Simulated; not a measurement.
# Settings compared: AlAgO$_{2}$

Launch command:

```bash
dft run input.yaml --threads 1 --pin off --max-ram 2560MiB --backend cpu --events-out ev --progress --plain --runs-dir out
```

input.yaml:

```yaml
crystal:
  lattice:
    - [1.524636, 2.640746, 0.0]
    - [-1.524636, 2.640746, 0.0]
    - [0.0, -1.760497, 5.855696]
  atoms:
    - { symbol: Ag, position: [0.0, 0.0, 0.0] }
    - { symbol: O, position: [0.11, 0.11, 0.33] }
    - { symbol: O, position: [0.89, 0.89, 0.67] }
    - { symbol: Al, position: [0.5, 0.5, 0.5] }
  symmetry: { tolerance: 0.0003 }
kpoints:
  mp_grid: { grid: [7, 7, 7], shift: [0, 0, 0] }
magnetization:
  spin_polarized: false
scf:
  occupations: { method: methfessel_paxton, width: 0.0111 }
hamiltonian:
  pseudopotentials: { kind: paw }
  xc: r2scan
basis:
  ecutwfc: 500
output:
  forces: true
  stress: true
  eigenvalues: true
  write_density: true
  write_potential: true
  elf: true
  volumetric_format: npy
```

Origin of the cell: a known structure type with other elements, at an estimated volume, so it need not be a known compound.

Output of this run (shortened):

```
SCF iter   1: F=—  HF=-9284.124102 eV  Δρ=9.82e-3  dr2=4.72e-2  dr2_τ=1.53e-1
SCF iter   2: F=—  HF=-9284.241230 eV  S|Δr|=    0.00e0  Δρ=5.98e-3  dr2=6.81e-3  dr2_τ=1.57e-3
SCF iter   3: F=—  HF=-9284.240545 eV  S|Δr|=    0.00e0  Δρ=2.61e-3  dr2=1.65e-3  dr2_τ=1.48e-4
SCF iter   4: F=—  HF=-9284.240524 eV  S|Δr|=    0.00e0  Δρ=1.30e-3  dr2=6.66e-4  dr2_τ=6.77e-5
SCF iter   5: F=—  HF=-9284.240385 eV  S|Δr|=    0.00e0  Δρ=2.02e-4  dr2=5.75e-6  dr2_τ=3.20e-6
SCF iter   6: F=—  HF=-9284.240381 eV  S|Δr|=    0.00e0  Δρ=7.15e-5  dr2=7.49e-7  dr2_τ=1.55e-7
SCF iter   7: F=-9284.240381 eV  HF=-9284.240381 eV  S|Δr|=    0.00e0  Δρ=1.69e-5  dr2=7.90e-8  dr2_τ=8.87e-9
SCF 1 converged in 7 iterations: F = -9284.240381 eV  dr2 = 7.90e-8
SCF converged after 7 iterations
Stability not checked: this state was not tested for a lower state beside it, because cold or Methfessel-Paxton smearing, or corrected tetrahedra, fill the levels in a way that the test cannot read (fill_not_monotonic; […]
Free energy (F): -9284.240381 eV
Harris-Foulkes:  -9284.240381 eV  (|F-HF|=1.99e-8)
Internal energy: -9284.240381 eV  (E = F + TS)
E sigma→0 (E₀):  -9284.240381 eV
Fermi energy:    11.505589 eV
--- Per-component energies (eV) ---
  E_band       = -338.677184
  E_kinetic    = 908.901449
  E_local      = -3824.402639  (includes V_loc(G=0)·N_el)
  E_nonlocal   = 184.473105
  E_hartree    = 1685.350890
  E_xc         = -363.354549
  E_vxc        = -507.767434  (∫ρ·V_xc dr)
  E_paw        = -4715.476297  (= ΣΔE_a)
  E_vpaw       = -504.678945  (= ΣTr[D̂ρ^β])
  E_aug_tail   = 0.002164  (compensation charges beyond the density's cutoff)
  E_vtau       = 34.099032  (kinetic-family band-sum trace: ∫τ·v_τ [+ j·A + Jᵃ·Aᵃ] dr)
  E_ewald      = -3159.101205
  E_core_change = -0.633301  (= ΣΔE_core)
  E_smearing   = -0.000000  (= −TS)
  Σ components = -9284.240381   (vs F -9284.240381, Δ=0.00e0)
--- Forces (eV/Å), atoms counted from 1 ---
  atom   1  Ag    -0.000000     0.000000     0.000000
  atom   2  O      0.000000     0.000000     3.872643
  atom   3  O     -0.000000    -0.000000    -3.872643
  atom   4  Al    -0.000000     0.000000     0.000000
  max |Σ_I F_I| component: 4.63e-18 eV/Å
--- Stress (GPa, compression-positive) ---
      -19.575451      -0.000000      -0.000000
       -0.000000     -19.575451       0.000001
       -0.000000       0.000001      25.473910
  P = ⅓ Tr σ = -4.5590 GPa (-45.590 kbar)
```

The same input was run again with these changes:

1. `scf.eigensolver.kind` default → davidson; `hamiltonian.xc` r2scan → pbesol; `basis.xc_grid` default → 4
2. `kpoints.mp_grid.grid` [7, 7, 7] → [6, 6, 6]; `hamiltonian.hubbard` default → { sites: [{ species: Ag, l: d, u_eff: 8.0 }], double_counting: fll }
3. `scf.n_extra_bands` default → 2
4. `magnetization` { spin_polarized: false } → default; `crystal.atoms[0].spin` default → 2.0; `scf.max_iter` default → 80; typed moments: Ag1 2

```json
{"run": "base", "end": "converged", "SCF iterations": "7", "P (GPa)": "-4.56", "max force component (eV/Å)": "3.873", "moment (μB)": "–", "ΔE(σ→0) (meV/atom)": "0"}
{"run": "1", "end": "converged", "SCF iterations": "6", "P (GPa)": "-5.25", "max force component (eV/Å)": "3.390", "moment (μB)": "–", "ΔE(σ→0) (meV/atom)": "–"}
{"run": "2", "end": "converged", "SCF iterations": "8", "P (GPa)": "-1.31", "max force component (eV/Å)": "4.581", "moment (μB)": "–", "ΔE(σ→0) (meV/atom)": "–"}
{"run": "3", "end": "converged", "SCF iterations": "7", "P (GPa)": "-4.56", "max force component (eV/Å)": "3.873", "moment (μB)": "–", "ΔE(σ→0) (meV/atom)": "0.00"}
{"run": "4", "end": "input refused", "SCF iterations": "0", "P (GPa)": "–", "max force component (eV/Å)": "–", "moment (μB)": "–", "ΔE(σ→0) (meV/atom)": "–"}
```

Energies are compared only where functional, datasets, charge and starting cell are the same.

Not properties of the system: run 2 (too coarse or loose: `kpoints.mp_grid.grid` = [6, 6, 6]).

Time of the base run: 4.9 s on 1 thread of Intel(R) Xeon(R) 6975P-C (Granite Rapids) (shared host), peak memory 0.49 GiB, from the program's own first density.
